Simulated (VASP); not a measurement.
Write the native input for VASP 6.6.1 that does the following.

```yaml
Task: relaxation of cell and atoms
Functional: PBE
Potentials_or_basis: VASP PAW PBE potentials, release 64 (V_sv, N)
Cutoff: 600 eV
k_mesh: 18 × 18 × 18
Occupations: methfessel-paxton, width 0.1 eV
Spin: no spin polarisation
Further_INCAR_settings: ALGO = Normal; EDIFF = 1e-06; IBRION = 2; EDIFFG = -0.005; NSW = 40; ISIF = 3
```

The structure of VN lies in POSCAR:

```
VN
1.0
    0.0000000000      2.0400000000      2.0400000000
    2.0400000000      0.0000000000      2.0400000000
    2.0400000000      2.0400000000      0.0000000000
V N
1 1
Direct
    0.0000000000      0.0000000000      0.0000000000
    0.5000000000      0.5000000000      0.5000000000
```

The cell was built by a generator and needn't be a form met in nature.

The input as run:

INCAR

```
SYSTEM = VN
PREC = Accurate
ENCUT = 600
EDIFF = 1E-6
ISMEAR = 1
SIGMA = 0.1
LREAL = .False.
LASPH = .True.
NELM = 120
ALGO = Normal
ISIF = 3
LWAVE = .False.
LCHARG = .False.
GGA = PE
IBRION = 2
NSW = 40
EDIFFG = -0.005
```

KPOINTS

```
Automatic mesh
0
Gamma
  18 18 18
  0 0 0
```

Potentials or basis: VASP PAW PBE potentials, release 64 (V_sv, N).

The run is started by

```console
$ cat potpaw_PBE.64/V_sv/POTCAR potpaw_PBE.64/N/POTCAR > POTCAR
$ mpirun -np 1 vasp_std > vasp.out
```

Results of the run:

The relaxed volume is 8.73 Å³/atom. The relaxed cell is a = 2.912 Å, b = 2.912 Å, c = 2.912 Å, α = 60.00°, β = 60.00°, γ = 60.00°. The space group after relaxing (to 0.05 Å) is Fm-3m (No. 225). The energy gained by relaxing is 7.2 meV/atom and the ionic steps are 4. The pressure after relaxing is 0.0 GPa.

Caveat: the run has no spin polarisation.

Wall time 40 s on 1 thread of Intel(R) Xeon(R) 6975P-C (Granite Rapids), with other jobs on the host, peak memory 0.18 GiB.
